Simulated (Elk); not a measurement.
A metal with nuclear charge 48.92 (Cd–In)

The nuclei carry fractional charges, and the cell as many electrons: an alchemical model of alloying.

Elk 11.2.3 (with local patches), all-electron APW+lo, LDA, scalar-relativistic bands, R·Kmax = 7.5, lmax = 8, energies extrapolated to zero smearing, Fermi–Dirac smearing of 0.054 eV, spheres of 2.60 bohr, meshes bcc 15×15×15, fcc 15×15×15, hcp 14×14×8; all structures at 23.90 Å³/atom, hcp at c/a = 1.62. For eight real non-magnetic metals such differences agreed with a second LAPW code within 2 meV/atom on the same meshes, but the meshes themselves leave up to 10 meV/atom. N(EF) comes from the interpolated density of states. The volume was set, not relaxed.

**Question.** Which structure is lowest at this volume?

**Answer.** fcc, 13 meV/atom below hcp:

```
structure  E − E(bcc, no spin) (meV/atom)  N(EF), interpolated DOS (states/eV/atom)
      bcc                             0.0                                      0.42
      fcc                           -20.3                                      0.37
      hcp                            -7.1                                      0.40
```

Cost: 3 timed runs behind this needed 23 to 60 s of wall time each, on one thread of Arm Neoverse N1. Launch command: `OMP_NUM_THREADS=1 elk`. The hosts were shared with other jobs.
